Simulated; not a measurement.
input.yaml

```yaml
crystal:
  lattice:
    - [14.0, 0.0, 0.0]
    - [0.0, 14.4, 0.0]
    - [0.0, 0.0, 14.8]
  atoms:
    - { symbol: Pb, position: [0.5, 0.5, 0.5], spin: 2.0 }
  symmetry: { detect: false, time_reversal: true }
hamiltonian:
  xc: blyp
  pseudopotentials:
    kind: paw
    paw:
      Pb: "pseudopotentials/Pb.paw"
basis:
  ecutwfc: 420
  fft_grid_basis: typed
kpoints:
  mp_grid: { grid: [1, 1, 1], shift: [0, 0, 0] }
magnetization:
  spin_polarized: true
scf:
  occupations: { method: fermi_dirac, width: 0.01 }
```

Output

```
Engine: dft, aarch64-unknown-linux-gnu
Pseudopotentials: kind: paw
Pseudopotential: Pb, paw, valence charge 14, recommended cutoff 420 eV (normal) 
Functional definition: BLYP
  parameter beta = 0.0042
  parameter a = 0.04918
  parameter b = 0.132
  parameter c = 0.2533
  parameter d = 0.349
  exchange = b88_x(beta = beta)
  correlation = lyp_c(a = a, b = b, c = c, d = d)
Crystal: 1 atoms, lattice volume = 2983.680 Å³
Basis set: ecut = 420 eV, 58327 PW (Γ), exchange–correlation on 192×200×200 points (8 copies of the dense FFT grid, shifted against one another)
Bands: 12, of which v1, the nominal top of the filled ones, is band 7 counted from 1 (6 counted from 0)
Symmetry: 1 space group operations
k-points: 1
Non-local potential: Pb, projectors of the file, l = 0: 2, l = 1: 2, l = 2: 2, l = 3: 2
PAW form: soft (Blöchl's): semilocal exchange-correlation on the pseudo side does not see the compensation charge
PAW frozen core: Pb, regenerated for the run's functional, and the local potential with it (the file was generated under x = pbe(κ = 0.804, μ = 0.2195149727645171), c = pbe(β = 0.06672455060314922))
PAW one-centre angular grid: Pb, 590 points (default); XC on 64 Gauss nodes
Initial density: superposition of atomic densities (neutral atoms: chi_scale 0, normalization atom)
Starting moments: Σ|m| = 2 μB on 1 of 1 site
Initial wavefunctions: pseudopotential atomic-orbital guess
Functional: x = b88, c = lyp
iter 1 solved again at ethr=2.40e-5 eV; its pass at ethr=3.10e-3 eV (dr2=3.36e-3 eV) is discarded
SCF iter   1: F=—  HF=-11931.751249 eV  |F-HF|=—  |Δ(HF+E_count)|=         —  Δρ=7.21e-3 (↑7.21e-3 ↓6.84e-3)  dr2=4.03e-3  dr2_m=1.35e0  M=2.000 μB ∫|m|=2.000 μB  β_m=0.30  ethr=2.40e-5  ⟨swp⟩=4.5  Hψ=239  notcnv=0  defer=1
spin=Collinear: Resta preconditioning applied to the charge; magnetization (m = ρ↑ − ρ↓) channel mixes plain (no charge-response kernel on spin).
SCF iter   2: F=—  HF=-11931.992038 eV  |F-HF|=—  |Δ(HF+E_count)|=   2.41e-1  Δρ=5.10e-3 (↑5.10e-3 ↓4.92e-3)  dr2=9.53e-4  dr2_m=6.86e-1  M=2.000 μB ∫|m|=2.000 μB  β_m=0.30  ethr=2.40e-5  ⟨swp⟩=3.5  Hψ=56  notcnv=0
spin-set hold released at iteration 2 (site moments show no strong build): the magnetisation degrees of freedom join the quasi-Newton model from the next iteration; the mixer history was kept
SCF iter   3: F=—  HF=-11932.114398 eV  |F-HF|=—  |Δ(HF+E_count)|=   1.22e-1  Δρ=3.57e-3 (↑3.57e-3 ↓3.57e-3)  dr2=7.39e-5  dr2_m=3.49e-1  M=2.000 μB ∫|m|=2.000 μB  β_m=0.06  ethr=6.80e-6  ⟨swp⟩=6.5  Hψ=66  notcnv=0  defer=1
SCF iter   4: F=—  HF=-11932.159075 eV  |F-HF|=—  |Δ(HF+E_count)|=   4.47e-2  Δρ=2.89e-3 (↑2.86e-3 ↓2.89e-3)  dr2=7.95e-5  dr2_m=2.26e-1  M=2.000 μB ∫|m|=2.000 μB  β_m=0.30  ethr=5.28e-7  ⟨swp⟩=4.0  Hψ=61  notcnv=0
SCF iter   5: F=—  HF=-11932.238952 eV  |F-HF|=—  |Δ(HF+E_count)|=   7.99e-2  Δρ=6.12e-4 (↑5.76e-4 ↓6.12e-4)  dr2=7.47e-5  dr2_m=9.64e-3  M=2.000 μB ∫|m|=2.000 μB  β_m=0.62  ethr=5.28e-7  ⟨swp⟩=4.0  Hψ=76  notcnv=0  defer=1
SCF iter   6: F=—  HF=-11932.242821 eV  |F-HF|=—  |Δ(HF+E_count)|=   3.87e-3  Δρ=1.24e-5 (↑1.24e-5 ↓9.18e-6)  dr2=6.73e-6  dr2_m=2.51e-6  M=2.000 μB ∫|m|=2.000 μB  β_m=0.81  ethr=5.28e-7  ⟨swp⟩=3.5  Hψ=60  notcnv=0  defer=2
SCF iter   7: F=—  HF=-11932.242826 eV  |F-HF|=—  |Δ(HF+E_count)|=   5.41e-6  Δρ=2.11e-5 (↑2.11e-5 ↓3.55e-6)  dr2=2.97e-5  dr2_m=2.92e-6  M=2.000 μB ∫|m|=2.000 μB  β_m=0.81  ethr=4.80e-8  ⟨swp⟩=2.5  Hψ=39  notcnv=0  defer=2
SCF iter   8: F=—  HF=-11932.242826 eV  |F-HF|=—  |Δ(HF+E_count)|=   4.20e-7  Δρ=2.00e-5 (↑2.00e-5 ↓1.90e-6)  dr2=2.61e-5  dr2_m=2.63e-6  M=2.000 μB ∫|m|=2.000 μB  β_m=0.58  ethr=4.80e-8  ⟨swp⟩=2.5  Hψ=41  notcnv=0  defer=2
SCF iter   9: F=—  HF=-11932.242825 eV  |F-HF|=—  |Δ(HF+E_count)|=   8.75e-7  Δρ=8.30e-6 (↑8.30e-6 ↓7.41e-7)  dr2=4.51e-6  dr2_m=4.55e-7  M=2.000 μB ∫|m|=2.000 μB  β_m=0.75  ethr=4.80e-8  ⟨swp⟩=1.5  Hψ=23  notcnv=0  defer=2
Mixer restart at iter 9: flushing history
SCF iter  10: F=—  HF=-11932.242825 eV  |F-HF|=—  |Δ(HF+E_count)|=         —  Δρ=1.70e-6 (↑1.70e-6 ↓2.39e-7)  dr2=1.89e-7  dr2_m=1.91e-8  M=2.000 μB ∫|m|=2.000 μB  β_m=0.75  ethr=7.14e-10  ⟨swp⟩=2.0  Hψ=41  notcnv=0  defer=2
SCF iter  11: F=—  HF=-11932.242825 eV  |F-HF|=—  |Δ(HF+E_count)|=   4.63e-8  Δρ=4.53e-6 (↑4.53e-6 ↓1.51e-7)  dr2=1.34e-6  dr2_m=1.36e-7  M=2.000 μB ∫|m|=2.000 μB  β_m=0.48  ethr=7.14e-10  ⟨swp⟩=2.5  Hψ=48  notcnv=0  recentre
iter 12 did not close the SCF: its close was put off for the readings that it lacked (scf_convergence_deferred on its scf_iter line)
SCF iter  12: F=-11932.242825 eV  HF=-11932.242825 eV  |F-HF|=1.89e-9  |Δ(HF+E_count)|=   5.39e-8  Δρ=4.37e-7 (↑4.37e-7 ↓6.07e-8)  dr2=1.23e-8  dr2_m=1.30e-9  M=2.000 μB ∫|m|=2.000 μB  β_m=0.48  ethr=7.14e-10  ⟨swp⟩=1.0  Hψ=67  notcnv=0
iter 13 did not close the SCF: its close was put off for the readings that it lacked (scf_convergence_deferred on its scf_iter line)
SCF iter  13: F=-11932.242825 eV  HF=-11932.242825 eV  |F-HF|=8.37e-11  |Δ(HF+E_count)|=  3.64e-12  Δρ=8.26e-8 (↑8.26e-8 ↓2.01e-8)  dr2=4.35e-10  dr2_m=4.92e-11  M=2.000 μB ∫|m|=2.000 μB  β_m=0.59  ethr=8.81e-11  ⟨swp⟩=1.0  Hψ=54  notcnv=0
iter 14 did not close the SCF: its close was put off for the readings that it lacked (scf_convergence_deferred on its scf_iter line)
SCF iter  14: F=-11932.242825 eV  HF=-11932.242825 eV  |F-HF|=1.46e-11  |Δ(HF+E_count)|=  1.44e-10  Δρ=3.10e-8 (↑3.10e-8 ↓4.69e-9)  dr2=6.30e-11  dr2_m=6.46e-12  M=2.000 μB ∫|m|=2.000 μB  β_m=0.45  ethr=3.11e-12  ⟨swp⟩=1.0  Hψ=54  notcnv=0
SCF iter  15: F=-11932.242825 eV  HF=-11932.242825 eV  |F-HF|=1.64e-11  |Δ(HF+E_count)|=  7.28e-12  Δρ=8.49e-9 (↑8.49e-9 ↓1.70e-9)  dr2=4.45e-12  dr2_m=5.80e-13  M=2.000 μB ∫|m|=2.000 μB  ethr=1.00e-12  ⟨swp⟩=1.0  Hψ=54  notcnv=0
SCF 1 converged in 15 iterations: F = -11932.242825 eV  dr2 = 4.45e-12
iteration 15: the least curvature of the free energy that was read at this close is 0.691 (0.941 in the run's own bands): not negative
smearing (spin ↑): bands 6 to 8 share 2.000 electrons (bands counted from 0; each is filled to between 0.6665 and 0.6668 of a full level; at each k-point the levels lie within 1.6e-5 eV, against a smearing width of 0.0100 eV). The entropy term TS of this state is 0.0191 eV
SCF converged after 15 iterations
Magnetization: 2.0000 μB (8.0000 up, 6.0000 down)
Absolute magnetization: 2.0131 μB (∫|ρ↑−ρ↓|, with the PAW one-centre terms)
Spin contamination: 0.0005 ħ² per cell (⟨S²⟩ above its minimum at these occupations)
Per-site moments (μB) at R_I (Å): [(1.999784366183827, 5.775)]
Free energy (F): -11932.242825 eV
Harris-Foulkes:  -11932.242825 eV  (|F-HF|=1.64e-11)
Internal energy: -11932.223730 eV  (E = F + TS)
E sigma→0 (E₀):  -11932.233277 eV
Entropy (-TS):   -0.019095 eV (-19.095 meV/atom)
Fermi energy:    -3.550999 eV
--- Per-component energies (eV) ---
  E_band       = -236.862130
  E_kinetic    = 287.186745
  E_local      = -2860.399621  (includes V_loc(G=0)·N_el)
  E_nonlocal   = 347.118496
  E_hartree    = 1223.385908
  E_xc         = -215.937297
  E_vxc        = -126.092734  (∫ρ·V_xc dr)
  E_paw        = -10435.561937  (= ΣΔE_a)
  E_vpaw       = -331.446867  (= ΣTr[D̂ρ^β])
  E_aug_tail   = 0.000049  (compensation charges beyond the density's cutoff)
  E_ewald      = -277.901696
  E_core_change = -0.114376  (= ΣΔE_core)
  E_smearing   = -0.019095  (= −TS)
  E_closure    = 0.000000  (closes the sum)
  Σ components = -11932.242825   (vs F -11932.242825, Δ=0.00e0)
--- Band table (eV) ---
  k-point 0 ↑: bands = ["-20.7323", "-20.7323", "-20.7323", "-20.7322", "-20.7322", "-12.0135", "-3.5579", "-3.5579", "-3.5579", "-0.4588", "0.4504", "0.5374"]
  k-point 0 ↓: bands = ["-20.5643", "-20.5643", "-20.5643", "-20.5642", "-20.5642", "-11.2501", "-2.7129", "-2.7129", "-2.7128", "-0.1470", "0.5640", "0.7283"]
```

Command:

```sh
dft run input.yaml --threads 4 --pin off --max-ram 8192MiB --backend cpu --events-out ev --progress --plain --runs-dir out
```

On 4 threads of Arm Neoverse V1 (shared host) this took about 33 s of wall time and 120 s of CPU time, with 1.7 GiB at the peak.
